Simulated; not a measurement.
Crystal: AlCu.

```
Al Cu
1.0
     0.00000    2.25677    2.25677
     2.25677    0.00000    2.25677
     2.25677    2.25677    0.00000
Al Cu
1 1
Direct
  0.75000 0.75000 0.75000
  0.00000 0.00000 0.00000
```

The cell was built by a generator and needn't be a form met in nature.

Base run:

```yaml
Program: an electronic-structure code
Functional: r2SCAN
Potentials_or_basis: built-in PAW
Cutoff: "500 eV (not typed: the program's choice for these potentials)"
k_mesh: 10 × 10 × 10
Occupations: fermi-dirac, width 0.05 eV
Spin: no spin polarisation
```

Its results: band gap on the k mesh none (metal or under the smearing width); pressure 111.3 GPa.

Problem. The run is repeated on the same cell with these changes: functional from r2SCAN to PBEsol; cutoff from 500 eV (not typed: the program's choice for these potentials) to 420 eV (not typed: the program's choice for these potentials). What comes out?

Solution. Band gap on the k mesh none (metal or under the smearing width); pressure 108.4 GPa.

Caveats: the pressure on the cell as given is tens of GPa; the PAW data sets come from PBE, with cores solved anew for the run's functional, which leaves a small shift of forces and pressure.

Wall-clock times with 2 atoms in the input: PBEsol band structure, 2.4 s; r2SCAN band structure, 4.2 s. They ran on 2 threads of Arm Neoverse V2. Launch command: `dft run input.yaml --threads 2 --pin off --max-ram 5632MiB --backend cpu --events-out ev --progress --plain --runs-dir out`. This isn't a like-for-like benchmark. The hosts were shared, and the program was a development build.
